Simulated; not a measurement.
All-electron LAPW under PBE, scalar-relativistic, energies extrapolated to zero smearing. Slabs are 1×1 cells cut from bulk crystals relaxed on PAW files, with atoms then relaxed, 16 to 20 Å of vacuum, a dipole correction, k spacings of 0.16 to 0.26 Å⁻¹ and smearing of 0.02 to 0.1 eV, without spin–orbit coupling; Cr, Mn, Fe, Co, Ni, Eu and Gd start ferromagnetic, the others run without spin. The bulk type named needn't be the stable one, and no reconstruction is allowed.

```
                   slab  area (Å²)  γ (J/m²)  Φ (eV)  Δd12 (%)
 fcc Ir (111), 5 layers       6.49      2.31    5.52      -2.1
hcp Gd (0001), 4 layers      11.52      0.85    3.45         ?
 bcc Pb (210), 4 layers      35.77      0.34    3.98      68.9
 fcc Li (211), 5 layers      22.88      0.53    3.14      -8.4
 bcc Sn (211), 4 layers      17.83      0.24    3.99     -45.3
 bcc Ba (110), 4 layers      17.85         ?    2.40      -2.4
```

(1) Fill in "γ (J/m²)" for the row "bcc Ba (110), 4 layers".

(2) What belongs in the row "hcp Gd (0001), 4 layers", column "Δd12 (%)"?

Answers

(1) 0.31.

(2) -5.0.

Cost: 18 timed runs behind this (inputs of 2 to 10 atoms) needed 3.9 s to 6.5 min of wall time each (median 44 s), on 1 to 2 threads of various AMD EPYC and Intel Xeon processors. The hosts were shared, so the times are rough. The program was a development build.
